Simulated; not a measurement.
An input:

```yaml
crystal:
  lattice:
    - [0.0, 2.3864604735, 2.3864604735]
    - [2.3864604735, 0.0, 2.3864604735]
    - [2.3864604735, 2.3864604735, 0.0]
  atoms:
    - { symbol: Sb, position: [0.0, 0.0, 0.0] }
hamiltonian:
  xc: r2scan
  pseudopotentials:
    kind: paw
    paw:
      Sb: "pseudopotentials/Sb.paw"
basis:
  ecutwfc: 500
  fft_grid_basis: typed
kpoints:
  mp_grid: { grid: [13, 13, 13], shift: [0, 0, 0] }
magnetization:
  spin_polarized: false
scf:
  occupations: { method: fermi_dirac, width: 0.1 }
  lower_state_search: "off"
output:
  stress: true
```

and its output:

```
Engine: dft, x86_64-unknown-linux-gnu
Pseudopotentials: kind: paw
Pseudopotential: Sb, paw, valence charge 15, recommended cutoff 500 eV (meta_gga) 
Functional definition: r2SCAN
  parameter k0 = 0.174
  parameter k1 = 0.065
  parameter a1 = 4.9479
  exchange = r2scan_x(k0 = k0, k1 = k1, a1 = a1)
  correlation = r2scan_c
Crystal: 1 atoms, lattice volume = 27.183 Å³
Basis set: ecut = 500 eV, 701 PW (Γ), exchange–correlation on 100×100×100 points (64 copies of the dense FFT grid, shifted against one another)
Bands: 12, of which v1, the nominal top of the filled ones, is band 8 counted from 1 (7 counted from 0)
Symmetry: 48 space group operations
Space group: Fm-3m (ITA 225), of the structure as read, at distance tolerance 3.0e-5 Å
k-points: 84 of 2197
Non-local potential: Sb, projectors of the file, l = 0: 2, l = 1: 2, l = 2: 2, l = 3: 2
PAW form: soft (Blöchl's): semilocal exchange-correlation on the pseudo side does not see the compensation charge
PAW frozen core: Sb, regenerated for the run's functional (the file was generated under x = pbe(κ = 0.804, μ = 0.2195149727645171), c = pbe(β = 0.06672455060314922))
PAW one-centre angular grid: Sb, 590 points (default); XC on 160 Gauss nodes
Initial density: superposition of atomic densities (neutral atoms: chi_scale 0, normalization atom), corrected by the library's trained network
Initial wavefunctions: pseudopotential atomic-orbital guess
Functional: x = r2scan, c = r2scan; τ floored in thin density (d = 2e-4 eV/Å³)
SCF iter   1: F=-6498.656953 eV  HF=-6498.651239 eV  |F-HF|=5.71e-3  |Δ(HF+E_count)|=         —  Δρ=4.42e-3  dr2=1.78e-3  dr2_τ=2.01e-4  ethr=1.77e-3  ⟨swp⟩=5.0  Hψ=6249  notcnv=0
SCF iter   2: F=-6498.657220 eV  HF=-6498.656896 eV  |F-HF|=3.23e-4  |Δ(HF+E_count)|=   5.66e-3  Δρ=2.35e-3  dr2=5.66e-4  dr2_τ=1.14e-5  ethr=1.19e-5  ⟨swp⟩=2.0  Hψ=2989  notcnv=0  defer=22
SCF iter   3: F=-6498.657255 eV  HF=-6498.657265 eV  |F-HF|=1.00e-5  |Δ(HF+E_count)|=   3.68e-4  Δρ=5.73e-4  dr2=3.67e-5  dr2_τ=3.78e-6  ethr=3.77e-6  ⟨swp⟩=2.0  Hψ=1510  notcnv=0  defer=22
SCF iter   4: F=-6498.657267 eV  HF=-6498.657264 eV  |F-HF|=2.91e-6  |Δ(HF+E_count)|=   6.59e-7  Δρ=5.03e-5  dr2=3.77e-7  dr2_τ=3.11e-8  ethr=2.45e-7  ⟨swp⟩=2.0  Hψ=1583  notcnv=0  defer=22
iter 5 did not close the SCF: its close was put off for the readings that it lacked (scf_convergence_deferred on its scf_iter line)
SCF iter   5: F=-6498.657268 eV  HF=-6498.657267 eV  |F-HF|=2.85e-7  |Δ(HF+E_count)|=   3.23e-6  Δρ=1.96e-5  dr2=8.23e-8  dr2_τ=1.25e-9  ethr=2.51e-9  ⟨swp⟩=2.0  Hψ=1610  notcnv=0  defer=22
SCF iter   6: F=-6498.657268 eV  HF=-6498.657268 eV  |F-HF|=1.84e-9  |Δ(HF+E_count)|=   3.65e-7  Δρ=1.72e-6  dr2=1.00e-9  dr2_τ=1.32e-10  ethr=5.48e-10  ⟨swp⟩=2.7  Hψ=3792  notcnv=0
SCF 1 converged in 6 iterations: F = -6498.657268 eV  dr2 = 1.00e-9
SCF converged after 6 iterations
Free energy (F): -6498.657268 eV
Harris-Foulkes:  -6498.657268 eV  (|F-HF|=1.84e-9)
Internal energy: -6498.632801 eV  (E = F + TS)
E sigma→0 (E₀):  -6498.645034 eV
Entropy (-TS):   -0.024467 eV (-24.467 meV/atom)
Fermi energy:    11.451372 eV
--- Per-component energies (eV) ---
  E_band       = -157.096558
  E_kinetic    = 205.559751
  E_local      = -1441.147286  (includes V_loc(G=0)·N_el)
  E_nonlocal   = 362.131268
  E_hartree    = 658.337281
  E_xc         = -127.070663
  E_vxc        = -102.673604  (∫ρ·V_xc dr)
  E_paw        = -4600.817465  (= ΣΔE_a)
  E_vpaw       = -504.719409  (= ΣTr[D̂ρ^β])
  E_aug_tail   = -0.000001  (compensation charges beyond the density's cutoff)
  E_vtau       = 7.078289  (kinetic-family band-sum trace: ∫τ·v_τ [+ j·A + Jᵃ·Aᵃ] dr)
  E_ewald      = -1556.131723
  E_core_change = 0.506037  (= ΣΔE_core)
  E_smearing   = -0.024467  (= −TS)
  E_closure    = 0.000000  (closes the sum)
  Σ components = -6498.657268   (vs F -6498.657268, Δ=0.00e0)
--- Stress (GPa, compression-positive) ---
        0.020069      -0.000000      -0.000000
        0.000000       0.020069      -0.000000
        0.000000       0.000000       0.020069
  P = ⅓ Tr σ = 0.0201 GPa (0.201 kbar)
```

Launched by

```sh
dft run input.yaml --threads 1 --pin off --max-ram 3584MiB --backend cpu --events-out ev --progress --plain --runs-dir out
```

On 1 thread of Intel(R) Xeon(R) Platinum 8259CL CPU @ 2.50GHz (Skylake/Cascade Lake) (shared host) this took about 5 s of wall time and 4.9 s of CPU time.
